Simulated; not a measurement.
LaSi2 and YSi₂: one element swapped

```
La Si
1.0
     0.00000    4.30841    0.00000
     4.30841    0.00000    0.00000
     2.15421    2.15421   -6.83199
La Si
2 4
Direct
  0.00000 0.00000 0.00000
  0.75000 0.25000 0.50000
  0.41400 0.41400 0.17200
  0.16400 0.66400 0.67200
  0.33600 0.83600 0.32800
  0.58600 0.58600 0.82800
```

Computed with plane-wave PAW DFT: PBE, 420 eV cutoff, 8×8×8 Γ-centred mesh, fermi-dirac occupations of width 0.100 eV. Spin: none. Single points at fixed atoms.

Now every La is replaced by Y on the same fractional sites, and the cell goes from 21.14 to 20.01 Å³ an atom (a = 4.230 Å, b = 4.230 Å, c = 7.345 Å, α = 73.26°, β = 73.26°, γ = 90.00°; 8×8×8 Γ-centred mesh, fermi-dirac occupations of width 0.100 eV).

Task: How do gap, charges, pressure and binding respond?

Result: The runs give:

```json
{"quantity": "pressure (GPa)", "LaSi2": "2.6", "YSi₂": "-1.8"}
{"quantity": "formation energy (eV/atom)", "LaSi2": "-0.659", "YSi₂": "-0.533"}
```

Mean Bader charges in e: La +1.31 becomes Y +1.55; Si -0.65 → -0.77. Y is more electronegative than La (Pauling 1.22 against 1.10); its site ends 0.24 e more positive, though valence and size count here beside electronegativity; the Si atoms balance it. Neither shows a clear gap on its mesh. At these unrelaxed cells the formation energy of LaSi2 is the lower, by 0.13 eV an atom.

Origins: LaSi2, a known structure type with other elements put in, at an estimated volume; YSi2, a known structure type with other elements put in, at an estimated volume. An invented cell need not be a known compound.

Caveats: atoms and cells are not relaxed; pressure is positive in compression; a dash marks a value that doesn't apply or isn't given.

Time and hardware: of two timed runs behind this (inputs of 6 atoms), the shorter took 54 s of wall time and the longer 2.3 min, on one thread (processor not recorded). The program was a development build.
